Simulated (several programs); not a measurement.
# Many methods on one cell: BaF2 (fluorite)

Measured values to be reproduced:
- volume: 19.86 Å³ an atom (from the lattice constants; cubic lattice constant; a printed reference work on crystal structures of fluorite and antifluorite compounds)

Fluorite BaF2, relaxed with r2SCAN in the unnamed code, was computed with several methods. It is cubic, Fm-3m (No. 225); conventional cell a = 6.194 Å, 19.81 Å³ an atom. Ba has 8 F at 2.68 Å; F has 4 Ba at 2.68 Å. Spin-unpolarised throughout.

```
CELL_PARAMETERS angstrom
0.00000 3.09716 3.09716
3.09716 0.00000 3.09716
3.09716 3.09716 0.00000
ATOMIC_POSITIONS crystal
Ba 0.00000 0.00000 0.00000
F 0.25000 0.25000 0.25000
F 0.75000 0.75000 0.75000
```

Gaps and times are for a single point on this cell; volume and bulk modulus come from each method's own relaxation or energy curve at fixed shape. Times are rough, from shared hosts (AMD EPYC 9R45 96-Core Processor; Arm Neoverse V1; Intel Xeon Processor @ 2.50GHz). A dagger marks a closed or tiny gap in a crystal that DFT finds insulating: a failure of the method or a wrong SCF state. PM6 (MOPAC), PM7 (MOPAC), GFN2-xTB (tblite) treat a cluster of cells at its zone centre, which samples few k points: where these miss a band edge, the gap comes out too large for that reason alone. Gaps from k meshes are read at a limited set of points (mesh, symmetry points, PBE's band edges), so each method's own least gap may be somewhat smaller. xTB and the PM methods were fitted mostly to molecules, and can miss a solid's gap by electronvolts. Minimal bases can be far off for gaps. Times of the plane-wave ladder aren't listed, since it ran on unlike processors and cards. GLLB-SC's gap includes the derivative discontinuity. G0W0 is at finite bands, cutoff and mesh. d marks a direct gap, i an indirect one (no mark: not told apart), a dash a value that wasn't computed or didn't pass its checks.

```csv
method,kind,gap (eV),own volume (Å³/atom),bulk modulus (GPa),atoms computed,processor time
PBEsol,semilocal,–,19.27,–,3,–
light PBE (260 eV and a coarse mesh),light plane-wave,6.76 i,–,–,3,0.31 s
PBE,semilocal,6.84 i,20.30,54,3,–
r2SCAN,semilocal,7.41 i,19.81,61,3,–
PM7 (MOPAC),semi-empirical,1.38†,–,–,cluster,–
PM6 (MOPAC),semi-empirical,5.46,–,–,cluster,–
LDA,semilocal,6.46 i,18.41,–,3,–
GLLB-SC (GPAW),model potential,12.54,–,–,3,–
GFN2-xTB (tblite),tight binding,2.73,–,–,cluster,–
PBE+SOC,semilocal,6.83 i,–,–,3,–
PBE/SZV (CP2K),small basis,3.20 i,–,–,3,–
PBE/single zeta (GPAW),small basis,6.29 i,–,–,3,–
PBE/DZVP (CP2K),small basis,6.96 i,20.86,56,3,–
G0W0@LDA (140 eV screening cutoff),many-body,9.57,–,–,3,–
G0W0@PBE (260 eV screening cutoff),many-body,9.72,–,–,3,–
G0W0@r2SCAN (180 eV screening cutoff),many-body,9.86,–,–,3,–
PBE0,hybrid,9.53 i,–,–,3,–
G0W0@PBE0 (180 eV screening cutoff),many-body,10.69,–,–,3,–
LC-ωPBE,hybrid,14.32 i,–,–,3,–
G0W0@HSE06 (180 eV screening cutoff),many-body,10.45,–,–,3,–
HSE06,hybrid,8.76 i,19.92,–,3,–
DDH-PBE0,hybrid,11.45 i,–,–,3,–
Hartree-Fock,exact exchange,17.65 i,–,–,3,–
HSE06+SOC,hybrid,8.75 i,–,–,3,–
```

Against HSE06 (8.76 eV) and with closed or daggered gaps left aside, the nearest gap at the points sampled is that of HSE06+SOC (-0.01 eV) and the farthest that of Hartree-Fock (+8.89 eV). HSE06 is only a yardstick of convenience: for gaps this wide it usually falls short of measured ones, so a larger value can be the better one.

Volumes against r2SCAN's: PBEsol -2.7 %, PBE +2.5 %, LDA -7.1 %, PBE/DZVP (CP2K) +5.3 %, HSE06 +0.6 %.

Runs without a result: GFN1-xTB (tblite) (single point).

Comparison with experiment:
- Volume, measured 19.86 Å³ an atom: PBEsol -3.0 %, PBE +2.2 %, r2SCAN -0.3 %, LDA -7.3 %, PBE/DZVP (CP2K) +5.0 %, HSE06 +0.3 %.
The calculations are for a static lattice; samples hold vibrations, temperature and, in optical gaps, excitons. A measured value is shown where most reports agree with it, and only for the quantities listed.

Only the rows marked +SOC include spin-orbit coupling.
